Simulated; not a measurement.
An ordered 8-atom cell of BeHg3Se4 on the zincblende lattice (P-43m), relaxed with r2SCAN. Space group P-43m (No. 215), cubic; conventional cell a = 5.914 Å, 25.86 Å³ an atom. Be has 4 Se at 2.27 Å; Se has 1 Be at 2.27 Å and 3 Hg at 2.67 Å; Hg has 4 Se at 2.67 Å.

```
CELL_PARAMETERS angstrom
5.91413 0.00000 0.00000
0.00000 5.91413 0.00000
0.00000 0.00000 5.91413
ATOMIC_POSITIONS crystal
Be 0.00000 0.00000 0.00000
Se 0.22158 0.22158 0.22158
Hg 0.50000 0.50000 0.00000
Se 0.77842 0.77842 0.22158
Hg 0.50000 0.00000 0.50000
Se 0.77842 0.22158 0.77842
Hg 0.00000 0.50000 0.50000
Se 0.22158 0.77842 0.77842
```

The questions ask for values computed with a PAW code on this geometry. The cell comes from a prototype generator: it can be a known phase or a hypothetical one. No magnetic order is allowed.

Problem. Is there a gap with PBE, and of what kind?

Solution. With PBE the bands overlap by 0.01 eV (counted from 1, band 63 peaks at M and band 64 bottoms out at Γ): no gap.

Problem. How does the gap change from PBE to PBE+SOC (4×4×4)?

Solution. PBE+SOC gives a gap of zero: filled and empty bands touch at Γ.

Problem. What does r2SCAN give for the gap (4×4×4 mesh)?

Solution. The r2SCAN gap is indirect, 0.31 eV (M to Γ), below the direct gap of 0.39 eV at Γ.

Problem. Estimate the gap with HSE06 on 4×4×4.

Solution. With HSE06 the valence top lies at M and the conduction bottom at Γ, 0.80 eV higher; the smallest vertical gap, at Γ, is 0.85 eV.

Problem. What do these levels agree on?

Solution. The levels disagree on the kind of gap: indirect with r2SCAN, HSE06; zero gap with PBE+SOC; no gap with PBE.

Only the levels marked +SOC include spin-orbit coupling.

Gaps or overlaps of about a tenth of an eV are at the limit of these meshes: between the points read a gap can be smaller or closed.

The meshes of the hybrids are coarse, so their gaps aren't converged to the digits shown.

Timing: 6 timed runs behind this (inputs of 8 atoms) took 12 s to 2.4 min of wall time each (median 29 s), on 2 threads of AMD EPYC 7R13 (Zen 3), plus one NVIDIA H100 GPU for 2 of the runs. Among them: r2SCAN single point, 12 s on 2 threads; PBE band structure, 21 s on 2 threads; PBE relaxation, 36 s on 2 threads; r2SCAN relaxation, 40 s on 2 threads; HSE06 single point, 2.4 min on one NVIDIA H100 GPU, with 2 threads. Each time covers all that its run computed. The hosts were shared, and the program was a development build.
